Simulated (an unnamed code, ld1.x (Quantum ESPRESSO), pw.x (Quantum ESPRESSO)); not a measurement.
## What a changed setting does to a pw.x run (fcc H)

Potential: norm-conserving Troullier–Martins (Kleinman–Bylander form), ld1.x (Quantum ESPRESSO) 7.5, PBEsol; core none, reference 1s1; waves: 2p channel at -0.1 Ry: rc 1.20 bohr; 1s (bound): rc 1.30 bohr; local part: the s channel; core correction: none.

The reference run (k-mesh 18³, cutoffs 45/180 Ry, Fermi–Dirac 0.01 Ry, mixing_beta 0.4, conv_thr 1e-9, no spin) gives 0.61 GPa at 2.917 Å³/atom, where all-electron LAPW gives -0.10 GPa. This run, with its own iteration cap, changes occupations to fixed, a wrong or extreme entry chosen on purpose.

```
&control
  calculation='scf', prefix='x', pseudo_dir='./', outdir='./tmp', tstress=.true., disk_io='none'
/
&system
  ibrav=0, nat=1, ntyp=1, ecutwfc=45, ecutrho=180, nbnd=7,
  occupations='fixed'
/
&electrons
  conv_thr=1e-09, mixing_beta=0.4, electron_maxstep=70
/
ATOMIC_SPECIES
H 1.0 H.UPF
CELL_PARAMETERS angstrom
  0.00000000 1.13405855 1.13405855
  1.13405855 0.00000000 1.13405855
  1.13405855 1.13405855 0.00000000
ATOMIC_POSITIONS crystal
H 0.0000 0.0000 0.0000
K_POINTS automatic
18 18 18 0 0 0
```

```bash
pw.x < H.scf.in > H.scf.out
```

**Question.** How does the run end?

**Answer.** It stops with "electrons: charge is wrong: smearing is needed".

```
Message from routine setup:
     the system is metallic, specify occupations
     Message from routine setup:
     using ibrav=0 with symmetry is DISCOURAGED, use correct ibrav instead
     lattice parameter (alat)  =       3.0307  a.u.
     unit-cell volume          =      19.6849 (a.u.)^3
     number of electrons       =         1.00
     number of Kohn-Sham states=            7
     kinetic-energy cutoff     =      45.0000  Ry
     charge density cutoff     =     180.0000  Ry
     scf convergence threshold =      1.0E-09
     Exchange-correlation= PBESOL
     number of k points=   195
     iteration #  1     ecut=    45.00 Ry     beta= 0.40
     Error in routine electrons (1):
     charge is wrong: smearing is needed
```

The run took about 0.5 s on one core of a shared host (Neoverse-V1, 32 threads, 247 GiB, load 27).
